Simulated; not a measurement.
These are results of an electronic-structure code, DFT PBE, scalar-relativistic, plane waves, PAW, not measurements. Settings: cutoff 420 eV, Γ-centred meshes spaced at most about 0.3 Å⁻¹, and about 0.25 Å⁻¹ or finer for metals (2π included), Gaussian smearing. Cells run with spin keep no moment; the others have no spin polarisation.

Temperature and zero-point effects are left out.

Two relaxed structures of Mg3NiS4:

A.

```xyz
8
Lattice="3.6370 0.0000 0.0000 0.0000 3.6370 0.0000 0.0000 0.0000 10.1153" Properties=species:S:1:pos:R:3 pbc="T T T"
Mg    0.0000    0.0000    7.6679
Mg    0.0000    0.0000    2.4474
Mg    1.8185    1.8185    5.0576
Ni    1.8185    1.8185    0.0000
S     0.0000    0.0000    0.0000
S     1.8185    1.8185    2.3630
S     0.0000    0.0000    5.0576
S     1.8185    1.8185    7.7523
```

B.

```xyz
8
Lattice="5.1102 0.0000 0.0000 0.0000 5.1102 0.0000 0.0000 0.0000 5.1102" Properties=species:S:1:pos:R:3 pbc="T T T"
Mg    2.5551    0.0000    2.5551
Mg    2.5551    2.5551    0.0000
Mg    0.0000    2.5551    2.5551
Ni    0.0000    0.0000    0.0000
S     0.0000    2.5551    0.0000
S     2.5551    2.5551    2.5551
S     0.0000    0.0000    2.5551
S     2.5551    0.0000    0.0000
```

Question: Which arrangement of the elements on these sites is preferred, and by what margin?

Answer: They are level within the accuracy (under 1 meV/atom apart). The two share one framework of sites and differ in which element sits where. A has Mg and Ni ordered on rock salt sites, space group P4/mmm (No. 123), 16.7 Å³/atom and no gap on its mesh; B has Mg and Ni ordered on rock salt sites, space group Pm-3m (No. 221), 16.7 Å³/atom and no gap. Counting S atoms around Mg and Ni (those within 1.25 times the shortest such distance or 1.15 times the sum of covalent radii, 1.27 where that leaves under three), A and B both have Mg 6, Ni 6. In A, Mg on a site of symmetry 4mm is surrounded by 6 S at 2.45–2.61 Å; Ni has 2 S at 2.36 Å and 4 S at 2.57 Å; S on a site of symmetry 4/mmm is surrounded by 2 Mg at 2.45 Å and 4 Ni at 2.57 Å; 3 more sites not described. In B, Mg is surrounded by 6 S at 2.56 Å; around Ni lie 6 S at 2.56 Å; S on a site of symmetry 4/mmm is surrounded by 2 Ni at 2.56 Å and 4 Mg at 2.56 Å; 1 more site not described. Both come from invented guesses. The lowest form computed isn't among them: it has Mg and Ni ordered on rock salt sites, space group I4/mmm (No. 139), 16.7 Å³/atom and lies 8 meV/atom below the best shown. Checks on A: imaginary modes on a 2×2×1 q mesh (to 129i cm⁻¹).

For metals, differences of a few meV/atom aren't resolved. No Hubbard U is applied to the 3d shell of Ni. Cells relaxed within their symmetry can be saddle points.
